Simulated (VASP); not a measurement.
# MnAs (F-43m) in VASP: settings compared

The runs below take MnAs through relaxation of cell and atoms, with r2SCAN, LDA.

Program: VASP 6.6.1. These are calculated values, not measurements. Logs are shortened: lines on timing, memory, paths and dates and some standing lists are left out, and cuts for length are marked.

## 1. The structure

The structure is cubic, space group F-43m (No. 216). The conventional cell has a = 4.975 Å, b = 4.975 Å, c = 4.975 Å, α = 90.00°, β = 90.00°, γ = 90.00°. Mn (site symmetry -43m) is surrounded by 4 As at 2.15 Å. Around As (site symmetry -43m) lie 4 Mn at 2.15 Å.

The cell was built by a generator and needn't be a form met in nature.

## 2. Relaxation of cell and atoms, r2SCAN, collinear spin, ferromagnetic start

File INCAR:

```
ALGO = Normal ; AMIX = 0.2
AMIX_MAG = 0.8 ; BMIX = 1E-4
BMIX_MAG = 1E-4 ; EDIFF = 1E-6
EDIFFG = -0.01 ; ENCUT = 600
IBRION = 2 ; ISIF = 3
ISMEAR = 0 ; ISPIN = 2
LASPH = T ; LCHARG = F
LMAXMIX = 4 ; LMIXTAU = T
LORBIT = 11 ; LREAL = F
LWAVE = F ; MAGMOM = 4 0
METAGGA = R2SCAN ; NELM = 150
NSW = 90 ; PREC = Accurate
SIGMA = 0.03
```

File KPOINTS:

```
k-points
0
Gamma
  12 12 12
```

File POSCAR:

```
MnAs
1.0
    0.0000000000      2.4873482200      2.4873482200
    2.4873482200      0.0000000000      2.4873482200
    2.4873482200      2.4873482200      0.0000000000
Mn As
1 1
Direct
    0.0000000000      0.0000000000      0.0000000000
    0.2500000000      0.2500000000      0.2500000000
```

Potentials or basis: VASP PAW PBE potentials, release 64 (Mn_pv, As).

Started as:

```
cat potpaw_PBE.64/Mn_pv/POTCAR potpaw_PBE.64/As/POTCAR > POTCAR
mpirun -np 1 vasp_std > vasp.out
```

OUTCAR:

```text
AMIX = 0.2
   AMIX_MAG = 0.8
   EDIFF = 1E-6
   EDIFFG = -0.01
   ENCUT = 600
   IBRION = 2
   ISIF = 3
   ISMEAR = 0
   ISPIN = 2
   LASPH = T
   LORBIT = 11
   LREAL = F
   METAGGA = R2SCAN
   NELM = 150
   NSW = 90
   PREC = Accurate

 ion  position               nearest neighbor table
   1  0.000  0.000  0.000-   2 2.15   2 2.15   2 2.15   2 2.15
   2  0.250  0.250  0.250-   1 2.15   1 2.15   1 2.15   1 2.15

  LATTYP: Found a face centered cubic cell.
 ALAT       =     4.9746964400

  Lattice vectors:

 A1 = (   0.0000000000,   2.4873482200,   2.4873482200)
 A2 = (   2.4873482200,   0.0000000000,   2.4873482200)
 A3 = (   2.4873482200,   2.4873482200,   0.0000000000)

Analysis of symmetry for initial positions (statically):
=====================================================================
 Subroutine PRICEL returns:
 Original cell was already a primitive cell.

 Routine SETGRP: Setting up the symmetry group for a
 face centered cubic supercell.

 Subroutine GETGRP returns: Found 24 space group operations
 (whereof 24 operations were pure point group operations)
 out of a pool of 48 trial point group operations.

The static configuration has the point symmetry T_d .

Analysis of symmetry for dynamics (positions and initial velocities):
=====================================================================
 Subroutine PRICEL returns:
 Original cell was already a primitive cell.

 Routine SETGRP: Setting up the symmetry group for a
 face centered cubic supercell.

 Subroutine GETGRP returns: Found 24 space group operations
 (whereof 24 operations were pure point group operations)
 out of a pool of 48 trial point group operations.

The dynamic configuration has the point symmetry T_d .

Analysis of structural, dynamic, and magnetic symmetry:
=====================================================================
 Subroutine PRICEL returns:
 Original cell was already a primitive cell.

 Routine SETGRP: Setting up the symmetry group for a
 face centered cubic supercell.

 Subroutine GETGRP returns: Found 24 space group operations
 (whereof 24 operations were pure point group operations)
 out of a pool of 48 trial point group operations.

The overall configuration has the point symmetry T_d .

 Subroutine INISYM returns: Found 24 space group operations
 (whereof 24 operations are pure point group operations),
 and found     1 'primitive' translations

----------------------------------------------------------------------------------------

                                     Primitive cell

  volume of cell :      30.7780

  direct lattice vectors                    reciprocal lattice vectors
     0.000000000  2.487348220  2.487348220    -0.201017291  0.201017291  0.201017291
     2.487348220  0.000000000  2.487348220     0.201017291 -0.201017291  0.201017291
     2.487348220  2.487348220  0.000000000     0.201017291  0.201017291 -0.201017291

  length of vectors
     3.517641587  3.517641587  3.517641587     0.348172161  0.348172161  0.348172161

  position of ions in fractional coordinates (direct lattice)
     0.000000000  0.000000000  0.000000000
     0.250000000  0.250000000  0.250000000

  ion indices of the primitive-cell ions
   primitive index   ion index
                 1           1
                 2           2

----------------------------------------------------------------------------------------

 KPOINTS: k-points

Automatic generation of k-mesh.
 Grid dimensions read from file:
 generate k-points for:   12   12   12

 Generating k-lattice:

  Cartesian coordinates                     Fractional coordinates (reciprocal lattice)
    -0.016751441  0.016751441  0.016751441     0.083333333  0.000000000  0.000000000
     0.016751441 -0.016751441  0.016751441     0.000000000  0.083333333  0.000000000
     0.016751441  0.016751441 -0.016751441     0.000000000  0.000000000  0.083333333

  Length of vectors
     0.029014347  0.029014347  0.029014347

  Shift w.r.t. Gamma in fractional coordinates (k-lattice)
     0.000000000  0.000000000  0.000000000

 Subroutine IBZKPT returns following result:
 ===========================================

 Found     72 irreducible k-points:

 Following reciprocal coordinates:
            Coordinates               Weight
  0.000000  0.000000  0.000000      1.000000
  0.083333  0.000000  0.000000      8.000000
  0.166667  0.000000  0.000000      8.000000
  0.250000  0.000000  0.000000      8.000000
  0.333333  0.000000  0.000000      8.000000
  0.416667  0.000000  0.000000      8.000000
[... 16 lines left out ...]
  0.500000  0.166667  0.000000     24.000000
 -0.416667  0.166667  0.000000     24.000000
 [... further k-points ...]
   k-points           NKPTS =     72   k-points in BZ     NKDIM =     72   number of bands    NBANDS=     15
   number of dos      NEDOS =    301   number of ions     NIONS =      2
   total plane-waves  NPLWV =  21952
   dimension x,y,z NGX =    28 NGY =   28 NGZ =   28
   dimension x,y,z NGXF=    56 NGYF=   56 NGZF=   56
   ions per type =               1   1
   NGX,Y,Z   is equivalent  to a cutoff of  13.23, 13.23, 13.23 a.u.
   NGXF,Y,Z  is equivalent  to a cutoff of  26.47, 26.47, 26.47 a.u.
 SYSTEM =  unknown system
   PREC   = accura    normal or accurate (medium, high low for compatibility)
   ISTART =      0    job   : 0-new  1-cont  2-samecut
   ICHARG =      2    charge: 1-file 2-atom 10-const
   ISPIN  =      2    spin polarized calculation?
   LNONCOLLINEAR =      F non collinear calculations
   LSORBIT =      F    spin-orbit coupling
   LASPH  =      T    aspherical Exc in radial PAW
   ENCUT  =  600.0 eV  44.10 Ry    6.64 a.u.   7.03  7.03  7.03*2*pi/ulx,y,z
   NELM   =    150;   NELMIN=  2; NELMDL= -5     # of ELM steps
   EDIFF  = 0.1E-05   stopping-criterion for ELM
   LREAL  =      F    real-space projection
   EDIFFG = -.1E-01   stopping-criterion for IOM
   NSW    =     90    number of steps for IOM
   IBRION =      2    ionic relax: 0-MD 1-quasi-New 2-CG
   NFREE  =      1    steps in history (QN), initial steepest desc. (CG)
   ISIF   =      3    stress and relaxation
   ISYM   =      2    0-nonsym 1-usesym 2-fastsym
   POTIM  = 0.5000    time-step for ionic-motion
   TEBEG  =    0.0;   TEEND  =   0.0 temperature during run
   PSTRESS=    0.0 pullay stress
   NELECT =      18.0000    total number of electrons
   NUPDOWN=      -1.0000    fix difference up-down
   EMIN   =  10.00;   EMAX   =-10.00  energy-range for DOS
   EFERMI =   0.00;   METHOD = LEGACY
   ISMEAR =     0;   SIGMA  =   0.03  broadening in eV -4-tet -1-fermi 0-gaus
   EFERMI_NEDOS =   21; number of points for ismear=-14 and -15
   IALGO  =     38    algorithm
   IMIX   =      4    mixing-type and parameters
     AMIX     =   0.20;   BMIX     =  0.00
     AMIX_MAG =   0.80;   BMIX_MAG =  0.00
  volume/ion in A,a.u.               =      15.39       103.85
  Fermi-wavevector in a.u.,A,eV,Ry     =   1.369049  2.587128 25.501344  1.874296
  Thomas-Fermi vector in A             =   2.494959
   LORBIT       =     11    0 simple, 1 ext, 2 COOP (PROOUT), +10 PAW based schemes
   METAGGA = R2SCAN    functional components
   LHFCALC =     F    Hartree Fock is set to
   AEXX    =    0.0000 exact exchange contribution
   IVDW    =     0    specifies the selected vdW correction
   LEPSILON=     F    determine dielectric tensor
   LRPA    =     F    only Hartree local field effects (RPA)
 conjugate gradient relaxation of ions
 spin polarized calculation
 Gauss-broadening in eV      SIGMA  =   0.03
  energy-cutoff  :      600.00
  volume of cell :       30.78
 maximum number of plane-waves:      1038
   NGX = 13   NGY = 13   NGZ = 13

--------------------------------------- Ionic step        1  -------------------------------------------

 number of electron      17.9999989 magnetization       2.7305611

 Free energy of the ion-electron system (eV)
  ---------------------------------------------------
  ext. energy  EPLUGINS =         0.00000000
  ---------------------------------------------------
  free energy    TOTEN  =       -28.10051253 eV

  energy without entropy =      -28.09942441  energy(sigma->0) =      -28.09996847

 E-fermi :   7.5776     XC(G=0): -12.1214

 val. band max:        7.5666909299   @ k =  -0.3333   0.2500   0.0833
 cond. band min:       7.5795161268   @ k =  -0.2500   0.0833   0.0000
 fundamental gap:      0.0128251969
 Fermi energy:         7.5776132146

 spin component 1

 k-point     1 :       0.0000    0.0000    0.0000
  band No.  band energies     occupation
      1     -44.4442      1.00000
      2     -44.4442      1.00000
      3     -44.4441      1.00000
      4      -6.8084      1.00000
      5       2.5486      1.00000
      6       2.5486      1.00000
      7       2.5486      1.00000
      8       4.3459      1.00000
      9       4.3459      1.00000
     10      12.6682      0.00000
     11      12.6682      0.00000
     12      12.6682      0.00000
     13      13.8650      0.00000
     14      15.9379      0.00000
     15      15.9379      0.00000
[... 991 lines left out ...]
  energy  without entropy=      -29.8606836080  energy(sigma->0) =      -29.86073408

--------------------------------------- Ionic step        5  -------------------------------------------

 number of electron      18.0000015 magnetization       4.0000004

 Free energy of the ion-electron system (eV)
  ---------------------------------------------------
  ext. energy  EPLUGINS =         0.00000000
  ---------------------------------------------------
  free energy    TOTEN  =       -29.86084728 eV

  energy without entropy =      -29.86074474  energy(sigma->0) =      -29.86079601

 E-fermi :   3.4873     XC(G=0):  -9.9341

 val. band max:        3.4529210093   @ k =   0.5000   0.1667   0.0833
 cond. band min:       3.5152922367   @ k =  -0.3333   0.3333   0.0000
 fundamental gap:      0.0623712274
 Fermi energy:         3.4873386546

 spin component 1

 k-point     1 :       0.0000    0.0000    0.0000
  band No.  band energies     occupation
      1     -49.4132      1.00000
      2     -49.4132      1.00000
      3     -49.4131      1.00000
      4      -8.3195      1.00000
      5      -0.8615      1.00000
      6      -0.8615      1.00000
      7      -0.8614      1.00000
      8      -0.0275      1.00000
      9      -0.0275      1.00000
     10       5.8971      0.00000
     11       5.8972      0.00000
     12       5.8972      0.00000
     13       6.7646      0.00000
     14      10.1507      0.00000
     15      10.1507      0.00000
[... 879 lines left out ...]
  FREE ENERGIE OF THE ION-ELECTRON SYSTEM (eV)
  ---------------------------------------------------
  free  energy   TOTEN  =       -29.8608472751 eV

  energy  without entropy=      -29.8607447426  energy(sigma->0) =      -29.86079601

 reached required accuracy - stopping structural energy minimisation

 total charge

# of ion       s       p       d       tot
------------------------------------------
    1        0.345   6.227   4.879  11.450
    2        1.226   1.622   0.027   2.875
--------------------------------------------------
tot          1.570   7.849   4.906  14.325

 magnetization (x)

# of ion       s       p       d       tot
------------------------------------------
    1        0.064   0.042   3.939   4.045
    2       -0.001  -0.259   0.017  -0.243
--------------------------------------------------
tot          0.063  -0.217   3.956   3.802
```

Run time: 16 min. Hardware: 1 thread of Intel Xeon Platinum 8488C (Sapphire Rapids), shared host; peak memory 0.24 GiB.

Results:

| Quantity | Value |
| --- | --- |
| Free energy | -29.8608 eV |
| Relaxed volume | 23.37 Å³/atom |
| Relaxed cell | a = 4.044 Å, b = 4.044 Å, c = 4.044 Å, α = 60.00°, β = 60.00°, γ = 60.00° |
| Space group after relaxing (to 0.05 Å) | F-43m (No. 216) |
| Energy gained by relaxing | 880.2 meV/atom |
| Ionic steps | 5 |
| Pressure after relaxing | 0.0 GPa |
| Band gap on the k mesh | none (metal or under the smearing width) |
| Net moment | 4.00 μB per cell |
| Site moments | Mn +4.04; As -0.24 μB |
| Valence electrons inside the program's atomic spheres | Mn 11.45; As 2.88 |

Step by step:
| step | energy change (eV) | largest force (eV/Å) | pressure (GPa) | volume (Å³) |
| --- | --- | --- | --- | --- |
| 1 | 0.0000 | 0.0000 | 47.30 | 30.78 |
| 2 | -1.5112 | 0.0000 | -7.51 | 55.77 |
| 3 | -1.7599 | 0.0000 | 0.46 | 46.43 |
| 4 | -1.7603 | 0.0000 | -0.12 | 46.86 |
| 5 | -1.7603 | 0.0000 | 0.02 | 46.75 |

Final structure:
```
CELL_PARAMETERS angstrom
0.00000 2.85921 2.85921
2.85921 0.00000 2.85921
2.85921 2.85921 0.00000
ATOMIC_POSITIONS crystal
Mn 0.00000 0.00000 0.00000
As 0.25000 0.25000 0.25000
```

Caveat: the volume moved by over 15 % at a fixed basis, so the end points are rough; the PAW data sets were made with another functional, which shifts forces and pressure a little; a cell with one magnetic atom can't hold antiferromagnetic order, which such compounds often take.

## 3. Relaxation of cell and atoms, r2SCAN, collinear spin, ferromagnetic start

This run uses another cell than the first one, of 23.37 Å³/atom, 1.519 times its volume.

Edit INCAR of step 2 so:

```diff
@@ -2,4 +2,4 @@
 AMIX_MAG = 0.8 ; BMIX = 1E-4
-BMIX_MAG = 1E-4 ; EDIFF = 1E-6
-EDIFFG = -0.01 ; ENCUT = 600
+BMIX_MAG = 1E-4 ; EDIFF = 1E-7
+EDIFFG = -0.005 ; ENCUT = 600
 IBRION = 2 ; ISIF = 3
```

KPOINTS is that of step 2.

File POSCAR:

```
MnAs                                    
1.0
   -0.0000000000      2.8592053240      2.8592053240
    2.8592053240     -0.0000000000      2.8592053240
    2.8592053240      2.8592053240     -0.0000000000
  Mn              As            
     1     1
Direct
     1.0000000000000000    0.0000000000000000    0.0000000000000000
     0.2500000000000000    0.2500000000000000    0.2500000000000000
```

Potentials or basis: VASP PAW PBE potentials, release 64 (Mn_pv, As).

Started as:

```
cat potpaw_PBE.64/Mn_pv/POTCAR potpaw_PBE.64/As/POTCAR > POTCAR
mpirun -np 1 vasp_std > vasp.out
```

OUTCAR:

```text
AMIX = 0.2
   AMIX_MAG = 0.8
   EDIFF = 1E-7
   EDIFFG = -0.005
   ENCUT = 600
   IBRION = 2
   ISIF = 3
   ISMEAR = 0
   ISPIN = 2
   LASPH = T
   LORBIT = 11
   LREAL = F
   METAGGA = R2SCAN
   NELM = 150
   NSW = 90
   PREC = Accurate

 ion  position               nearest neighbor table
   1  0.000  0.000  0.000-   2 2.48   2 2.48   2 2.48   2 2.48
   2  0.250  0.250  0.250-   1 2.48   1 2.48   1 2.48   1 2.48

  LATTYP: Found a face centered cubic cell.
 ALAT       =     5.7184106480

  Lattice vectors:

 A1 = (   0.0000000000,   2.8592053240,   2.8592053240)
 A2 = (   2.8592053240,   0.0000000000,   2.8592053240)
 A3 = (   2.8592053240,   2.8592053240,   0.0000000000)

Analysis of symmetry for initial positions (statically):
=====================================================================
 Subroutine PRICEL returns:
[... 736 lines left out ...]
      6      -0.7384      1.00000
      7      -0.6163      1.00000
      8       0.0377      1.00000
      9       0.1161      1.00000
     10       0.5398      1.00000
     11       3.0668      1.00000
     12       4.0850      0.00000
     13       8.7605      0.00000
     14      10.2363      0.00000
     15      11.4756      0.00000

 [... further k-points ...]

 spin component 2

 k-point     1 :       0.0000    0.0000    0.0000
  band No.  band energies     occupation
      1     -43.8337      1.00000
      2     -43.8337      1.00000
      3     -43.8335      1.00000
      4      -8.5439      1.00000
      5       1.5940      1.00000
      6       1.5940      1.00000
      7       1.5940      1.00000
      8       5.1434      0.00000
      9       5.1435      0.00000
     10       7.6648      0.00000
     11       8.0973      0.00000
     12       8.0973      0.00000
     13       8.0974      0.00000
     14      11.1396      0.00000
[... 444 lines left out ...]
  FREE ENERGIE OF THE ION-ELECTRON SYSTEM (eV)
  ---------------------------------------------------
  free  energy   TOTEN  =       -29.8683511725 eV

  energy  without entropy=      -29.8682502511  energy(sigma->0) =      -29.86830071

 reached required accuracy - stopping structural energy minimisation

 total charge

# of ion       s       p       d       tot
------------------------------------------
    1        0.344   6.226   4.878  11.448
    2        1.226   1.621   0.027   2.873
--------------------------------------------------
tot          1.570   7.846   4.905  14.321

 magnetization (x)

# of ion       s       p       d       tot
------------------------------------------
    1        0.064   0.042   3.942   4.047
    2       -0.001  -0.260   0.017  -0.244
--------------------------------------------------
tot          0.063  -0.219   3.959   3.803
```

Wall time 9.6 min (1 thread of Intel Xeon Platinum 8488C (Sapphire Rapids), shared host); peak memory 0.29 GiB.

Results:

```yaml
Free_energy: -29.8684 eV
Relaxed_volume: 23.43 Å³/atom
Relaxed_cell: a = 4.046 Å, b = 4.046 Å, c = 4.046 Å, α = 60.00°, β = 60.00°, γ = 60.00°
Space_group_after_relaxing_to_0.05_Å: F-43m (No. 216)
Energy_gained_by_relaxing: 0.0 meV/atom
Ionic_steps: 4
Pressure_after_relaxing: 0.0 GPa
Band_gap_on_the_k_mesh: none (metal or under the smearing width)
Net_moment: 4.00 μB per cell
Site_moments: Mn +4.05; As -0.24 μB
Valence_electrons_inside_the_program's_atomic_spheres: Mn 11.45; As 2.87
```

Final structure:
```yaml
crystal:
  lattice:
    - [0.00000, 2.86130, 2.86130]
    - [2.86130, 0.00000, 2.86130]
    - [2.86130, 2.86130, 0.00000]
  atoms:
    - { symbol: Mn, position: [0.00000, 0.00000, 0.00000] }
    - { symbol: As, position: [0.25000, 0.25000, 0.25000] }
```

Levels at points of the mesh, in eV from the Fermi level:
Spin up:
```tsv
k point	band 8	band 9	band 10	band 11	band 12	band 13	band 14	band 15
(0.00, 0.00, 0.00)	-3.51	-3.51	2.40	2.40	2.40	3.27	6.66	6.66
(0.50, 0.00, 0.00)	-3.40	-3.40	-3.01	0.99	0.99	4.38	7.17	7.17
(0.50, 0.50, 0.00)	-3.37	-3.23	-2.61	-1.01	-1.01	3.57	4.97	12.71
```
Spin down:
| k point | band 5 | band 6 | band 7 | band 8 | band 9 | band 10 |
| --- | --- | --- | --- | --- | --- | --- |
| (0.00, 0.00, 0.00) | -1.87 | -1.87 | -1.87 | 1.68 | 1.68 | 4.20 |
| (0.50, 0.00, 0.00) | -4.29 | -1.75 | -1.75 | 1.55 | 1.75 | 1.75 |
| (0.50, 0.50, 0.00) | -4.13 | -1.87 | -1.87 | 0.59 | 1.70 | 1.99 |

Caveat: the PAW data sets were made with another functional, which shifts forces and pressure a little; a cell with one magnetic atom can't hold antiferromagnetic order, which such compounds often take.

(Continued in part 2 of 2.)
